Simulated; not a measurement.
Level of theory: DFT PBE, scalar-relativistic, plane waves, PAW. All cells share a 420 eV cutoff and Γ-centred k meshes spaced at most about 0.3 Å⁻¹ (about 0.25 or finer for metals, 2π included). No spin polarisation.

Temperature and zero-point effects are left out.

Two forms of In3Cl were relaxed alike.

A.

```xyz
4
Lattice="5.6194 0.0000 0.0000 0.0000 5.6194 0.0000 0.0000 0.0000 3.4491" Properties=species:S:1:pos:R:3 pbc="T T T"
In    0.0000    2.8097    1.7246
In    2.8097    0.0000    1.7246
In    2.8097    2.8097    0.0000
Cl    0.0000    0.0000    0.0000
```

B.

```xyz
4
Lattice="4.8426 0.0000 0.0000 0.0000 4.8426 0.0000 0.0000 0.0000 4.8426" Properties=species:S:1:pos:R:3 pbc="T T T"
In    0.0000    2.4213    2.4213
In    2.4213    0.0000    2.4213
In    2.4213    2.4213    0.0000
Cl    0.0000    0.0000    0.0000
```

Question: Which would you expect to be lower, and how large is the difference?

Answer: A is lower, by 106 meV/atom. A has space group P4/mmm (No. 123), 27.2 Å³/atom and no gap on its mesh; B has space group Pm-3m (No. 221), 28.4 Å³/atom and no gap. Counting In atoms around Cl (those within 1.25 times the shortest such distance or 1.15 times the sum of covalent radii; a plus sign parts nearer from farther groups; the shortest distance is added where it is long for a bond), A has Cl 8+4 from 3.3 Å and B has Cl 12 from 3.4 Å. The denser one is the lower, and pressure would at first widen the difference. In A, around In on a site of symmetry mmm lie 4 Cl at 3.30 Å, 6 In at 3.30–3.45 Å and 4 In at 3.97 Å; around In on a site of symmetry 4/mmm lie 10 In at 3.30–3.45 Å and 4 Cl at 3.97 Å; Cl is surrounded by 8 In at 3.30 Å, 2 Cl at 3.45 Å and 4 In at 3.97 Å. In B, around In lie 4 Cl at 3.42 Å and 8 In at 3.42 Å; Cl is surrounded by 12 In at 3.42 Å (long contacts). Both come from invented guesses.

Cells relaxed within their symmetry can be saddle points.
